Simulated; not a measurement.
All numbers below come from an electronic-structure code, DFT PBE, scalar-relativistic, plane waves, PAW. All cells share a 420 eV cutoff and Γ-centred k meshes spaced at most about 0.3 Å⁻¹ (about 0.25 or finer for metals, 2π included). No spin polarisation.

These are static total energies at zero pressure.

Question: Which of these relaxed structures of CdCu3Mo is the lowest in energy?
A. Space group P4mm (No. 99), tetragonal, a = 2.658 Å, c = 10.709 Å. Cd has 4 Cd at 2.66 Å and 8 Cu at 2.87–2.88 Å; Cu on its first site has 1 Cu at 2.40 Å, 4 Cu at 2.66 Å and 4 Cd at 2.87 Å; Cu on its second site has 1 Cu at 2.40 Å, 4 Cu at 2.66 Å and 4 Mo at 2.73 Å; Mo is surrounded by 4 Mo at 2.66 Å and 8 Cu at 2.73 Å; 1 more site not described.
B. Space group P4mm (No. 99), tetragonal, a = 3.529 Å, c = 7.055 Å. Cd is surrounded by 1 Mo at 2.77 Å and 4 Cu at 2.84 Å; around Cu on a site of symmetry 2mm lie 6 Cu at 2.50–2.55 Å, 2 Mo at 2.71 Å and 2 Cd at 2.84 Å; Cu on a site of symmetry 4mm has 4 Mo at 2.51 Å and 4 Cu at 2.55 Å; Mo has 4 Cu at 2.51 Å, 4 Cu at 2.71 Å and 1 Cd at 2.77 Å.
C. Space group I4mm (No. 107), tetragonal, a = 2.743 Å, c = 19.127 Å. Around Cd lie 4 Cd at 2.74 Å and 8 Cu at 2.84 Å; around Cu on its first site lie 4 Cu at 2.53 Å, 4 Cu at 2.74 Å and 4 Cd at 2.84 Å; around Cu on its second site lie 4 Cu at 2.53 Å, 4 Mo at 2.70 Å and 4 Cu at 2.74 Å; around Mo lie 8 Cu at 2.70–2.72 Å and 4 Mo at 2.74 Å; 1 more site not described.

Answer: C. The next of these, A, lies 141 meV/atom higher. Counting all near atoms (those within 1.25 times the shortest distance at each site; a plus sign parts nearer from farther groups; a slash parts the counts of unlike sites): C has Cd 12, Cu 12, Mo 12; A has Cd 12, Cu 1+8/12, Mo 12; B has Cd 5, Cu 8/10, Mo 9. Origin: A and B, invented; C, invented, then shaken at random and relaxed again. Even the lowest of the cells shown lies +0.17 eV/atom against the elements.

Cells relaxed within their symmetry can be saddle points. Some candidate types were left out of the draw beforehand, so a known form may be missing.
